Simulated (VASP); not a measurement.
Here is a VASP 6.6.1 calculation.

INCAR

```
PREC = Accurate ; ENCUT = 520
EDIFF = 1E-7 ; ISMEAR = 0
SIGMA = 0.02 ; LREAL = F
LASPH = T ; NELM = 100
ALGO = Fast ; ISIF = 2
LWAVE = F ; LCHARG = F
LDIPOL = T ; IDIPOL = 3
DIPOL = 0.5 0.5 0.501 ; GGA = PE
IVDW = 12 ; NBANDS = 18
```

File KPOINTS:

```
regular mesh
0
Gamma
  9 9 1
```

POSCAR

```
GaPH2
1.0
    3.8774906593      0.0000000000      0.0000000000
   -1.9387453297      3.3580054139      0.0000000000
    0.0000000000      0.0000000000     32.0000000000
Ga P H
1 1 2
Direct
    0.3333333333      0.6666666667      0.5123644643
    0.6666666667      0.3333333333      0.4878620088
    0.3333333333      0.6666666667      0.5609905210
    0.6666666667      0.3333333333      0.4434705058
```

Potentials or basis: VASP PAW PBE potentials, release 64 (Ga_d, P, H).

Launch:

```sh
$ cat potpaw_PBE.64/Ga_d/POTCAR potpaw_PBE.64/P/POTCAR potpaw_PBE.64/H/POTCAR > POTCAR
$ mpirun -np 1 vasp_std > vasp.out
```

Task: Estimate the largest force.

Result: 0.016 eV/Å.

Task: Predict the band gap on the k mesh.

Result: 2.48 eV, direct.

Forces on the atoms (eV/Å):
```
Ga   0.000  0.000  0.014
P    0.000  0.000 -0.008
H    0.000  0.000 -0.016
H    0.000  0.000  0.010
```

PBE gaps usually lie below the measured ones, often by a third to a half.

Timing: the PBE+D3(BJ) single point behind this (4 atoms in its input) took 3 min on one MPI rank of Intel Xeon Platinum 8488C (Sapphire Rapids). The host was shared, so the time is rough.
